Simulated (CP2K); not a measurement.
Crystal: TiP.

```
CELL_PARAMETERS angstrom
3.92487 0.00000 0.00000
1.96243 3.39903 0.00000
1.96243 1.13301 3.20464
ATOMIC_POSITIONS crystal
Ti 0.50000 0.50000 0.50000
P 0.25000 0.25000 0.25000
```

The cell was built by a generator and needn't be a form met in nature.

Base run:

```yaml
Program: CP2K 2026.2
Functional: LDA
Potentials_or_basis: POTENTIAL_UZH Ti GTH-PBE-q12, P GTH-PBE-q5; TZVP-MOLOPT-PBE-GTH basis
Density_cutoff: 9184 eV
k_mesh: 8 × 8 × 8
Occupations: fermi-dirac, width 0.05 eV
Spin: no spin polarisation
```

Its results: band gap on the k mesh none (metal or under the smearing width); pressure -3.7 GPa.

After a change of settings the same cell gave: band gap on the k mesh none (metal or under the smearing width); pressure -1.5 GPa. Which change was it?
A. functional from LDA to optB88-vdW
B. functional from LDA to BLYP
C. functional from LDA to vdW-DF-cx
D. functional from LDA to PBE

C.

Caveats: the potentials were made for another functional, which shifts forces and pressure; the basis of atomic orbitals isn't converged, which shifts pressures, moduli and gaps.

Timing: 7 timed runs behind this (inputs of 2 atoms) took 31 s to 1.7 min of wall time each (median 35 s), on one thread of AMD EPYC 9R45 (Zen 5). Of these: PBE single point, 31 s; LDA band structure, 35 s; BLYP single point, 37 s; vdW-DF-cx single point, 38 s. Each time covers all that its run computed. The hosts were shared, so the times are rough.
